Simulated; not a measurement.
Two structures of ZrS₂ were relaxed with r2SCAN, without spin polarisation or spin-orbit coupling; one or both may be hypothetical.

- rutile (P4_2/mnm): it is tetragonal, P4_2/mnm (No. 136); a = 6.112 Å, c = 3.742 Å in the conventional setting, 23.30 Å³ an atom. Zr has 6 S at 2.53–2.61 Å; S has 3 Zr at 2.53–2.61 Å.
- fluorite (Fm-3m): the symmetry is Fm-3m (No. 225, cubic); conventional cell a = 6.257 Å, 20.41 Å³ an atom. Zr is surrounded by 8 S at 2.71 Å; S is surrounded by 4 Zr at 2.71 Å.

The second lies 190 meV an atom above the first.

Problem. Which of the two does pressure favour?

Solution. The denser one, fluorite (Fm-3m): its volume is smaller by 23.30 − 20.41 = 2.89 Å³ an atom (12.4 %), so its enthalpy H = E + PV rises more slowly.

Problem. Estimate the pressure at which their enthalpies meet, taking both as rigid.

Solution. P ≈ ΔE/ΔV = 190 meV/2.89 Å³ = 65.7 meV/Å³, and 1 meV/Å³ is 0.16022 GPa: P ≈ 10.5 GPa. It is an estimate: the open phase usually compresses more, which shrinks ΔV and raises the pressure, and barriers, vibrations and other phases are left out.

Problem. What does the energy difference amount to in temperature?

Solution. ΔE/k_B = 190/0.08617 = 2205 K, or 7.4 times k_B T at 300 K (a scale, not a transition temperature); as a molar quantity, 18.3 kJ per mole of atoms.

Run times: 9 timed runs behind this (inputs of 3 to 6 atoms) took 6 to 82 s of wall time each (median 15 s), on 2 threads of AMD EPYC (Zen 3) or AMD EPYC 7R13 (Zen 3). Of these: r2SCAN single point (2 runs), 6.7 to 12 s each; r2SCAN relaxation (2 runs), 21 s each. Each time covers all that its run computed. The hosts were shared, so the times are rough. The program was a development build.
